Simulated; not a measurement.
# Two states of Sr2ZnWO6

```xyz
10
Lattice="5.6112 0.0000 0.0000 -2.6172 4.8277 0.0000 0.0000 0.0000 15.0723" Properties=species:S:1:pos:R:3 pbc="T T T"
Zn   -0.1517    3.3041    3.0120
W     5.2816    0.1887    0.6367
O    -0.2201    1.8503    1.9135
O    -1.4786    4.0320    1.8951
O    -0.1195    4.6415    4.0310
O     1.0279    2.5015    3.9687
O     4.1208    2.5392    4.0451
O     1.1061    4.0632    1.8108
Sr    2.5103    1.7784    1.7926
Sr    5.2723    0.0499    4.1580
```

The numbers come from plane-wave PAW DFT: r2SCAN, 500 eV, 4×4×1 (shifted by 0.5, 0.5, 0 steps) k points, fermi-dirac occupations (width 0.1 eV). Nothing was relaxed.

State A: W2 up, O5 down, O6 down, O7 down (collinear spin). State B: no moments (no spin polarisation).

Task: Which state is lower, and how do they differ?

Result: State A is lower by 140.3 meV an atom at zero smearing; in free energy at this smearing B lies +129.7 meV an atom from A.

```tsv
state	free energy (meV/atom)	largest moment in a small sphere (μB)	net moment (μB/cell)	gap on mesh (eV)	pressure (GPa)	largest force (eV/Å)
A	0.0	1.12	0.02	0.04 (under the smearing)	-0.6	8.15
B	129.7	0.00	0.00	0.03 (under the smearing)	-1.7	9.45
```

Origin: a slab in vacuum, so it need not be a known compound. Caveats: the exchange-correlation potential is rough where the density is thin; the k mesh is coarse if the cell is a metal; atoms or cell far from equilibrium; stress is the mean over slab and vacuum.

Of two timed runs behind this (inputs of 10 atoms), the shorter took 69 s of wall time and the longer 3.8 min, on 2 threads (processor not recorded). The program was a development build.
